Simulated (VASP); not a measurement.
Input of a VASP 6.6.1 run:

The input INCAR:

```
PREC = Accurate ; ENCUT = 520
EDIFF = 1E-6 ; ISMEAR = 0
SIGMA = 0.02 ; LREAL = False
LASPH = True ; NELM = 100
ALGO = Fast ; ISIF = 2
LWAVE = False ; LCHARG = True
GGA = PS ; LELF = True
LVHAR = True ; NBANDS = 24
```

The input KPOINTS:

```
Automatic mesh
0
Gamma
  8 8 6
```

Contents of POSCAR:

```
BaO
1.0
   -3.9832499521      0.0000000000      0.0000000000
    0.0000000000     -3.9832499521      0.0000000000
    0.0000000000      0.0000000000      5.3929287107
Ba O
2 2
Direct
    0.0000000000      0.0000000000      0.0000000000
    0.5000000000      0.5000000000      0.5000000000
    0.5000000000      0.5000000000      0.0000000000
    0.0000000000      0.0000000000      0.5000000000
```

Potentials or basis: VASP PAW PBE potentials, release 64 (Ba_sv, O).

The run is started by

```sh
$ cat potpaw_PBE.64/Ba_sv/POTCAR potpaw_PBE.64/O/POTCAR > POTCAR
$ mpirun -np 1 vasp_std > vasp.out
```

(1) What does it give for the band gap on the k mesh?

(2) Predict the pressure.

## Answers

(1) 1.61 eV.

(2) -0.4 GPa.

Caveat: the PAW data sets were made with another functional, which shifts forces and pressure a little; spin-orbit coupling is left out, which moves the levels of the heavy elements.

Run time: the PBEsol single point behind this (4 atoms in its input) took 76 s on one MPI rank of AMD EPYC 9R45 (Zen 5). The host was shared, so the time is rough.
